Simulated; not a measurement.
# Two states of KMnO2

```xyz
16
Lattice="0.0000 7.8063 7.8063 3.9032 0.0000 3.9032 3.9032 3.9032 0.0000" Properties=species:S:1:pos:R:3 pbc="T T T"
Mn    0.9758    0.9758    0.9758
Mn    0.9758    4.8789    4.8789
Mn    6.8305    6.8305    6.8305
Mn    6.8305   10.7337   10.7337
K     2.9274    2.9274    2.9274
K     2.9274    6.8305    6.8305
K     4.8789    4.8789    4.8789
K     4.8789    8.7821    8.7821
O     0.0000    0.0000    0.0000
O     0.0000    3.9032    3.9032
O     0.0000    1.9516    1.9516
O     0.0000    5.8547    5.8547
O     1.9516    1.9516    0.0000
O     1.9516    5.8547    3.9032
O     1.9516    0.0000    1.9516
O     1.9516    3.9032    5.8547
```

Method: PBE, with U = 1.84 eV and J = 0.7 eV on Mn d (all-electron-ortho-atomic projectors); PAW, plane waves to 420 eV, 2×4×4 Γ-centred mesh, fermi-dirac occupations (width 0.1 eV), atoms fixed.

State A: Mn1 up, Mn2 down, Mn3 up, Mn4 down (collinear spin). State B: Mn1 up, Mn2 up, Mn4 down (collinear spin).

Problem. Compare the two self-consistent states.

Solution. State A is lower by 3.1 meV an atom at zero smearing; in free energy at this smearing B lies +5.0 meV an atom from A. So small a gap isn't resolved on this mesh where a state is a metal.

```json
{"state": "A", "free energy (meV/atom)": "0.0", "largest moment in a small sphere (μB)": "2.06", "net moment (μB/cell)": "0.00", "gap on mesh (eV)": "metal", "pressure (GPa)": "27.0", "largest force (eV/Å)": "0.22"}
{"state": "B", "free energy (meV/atom)": "5.0", "largest moment in a small sphere (μB)": "2.38", "net moment (μB/cell)": "2.68", "gap on mesh (eV)": "metal", "pressure (GPa)": "26.7", "largest force (eV/Å)": "1.49"}
```

Origin: a known structure type with other elements, at an estimated volume, so it need not be a known compound. Caveats: another magnetic order, which this cell may not hold, can open a gap; the k mesh is coarse if the cell is a metal; atoms or cell far from equilibrium.

Time and hardware: of two timed runs behind this (inputs of 16 atoms), the shorter took 2.5 min of wall time and the longer 3.1 min, on 2 threads (processor not recorded). The program was a development build.
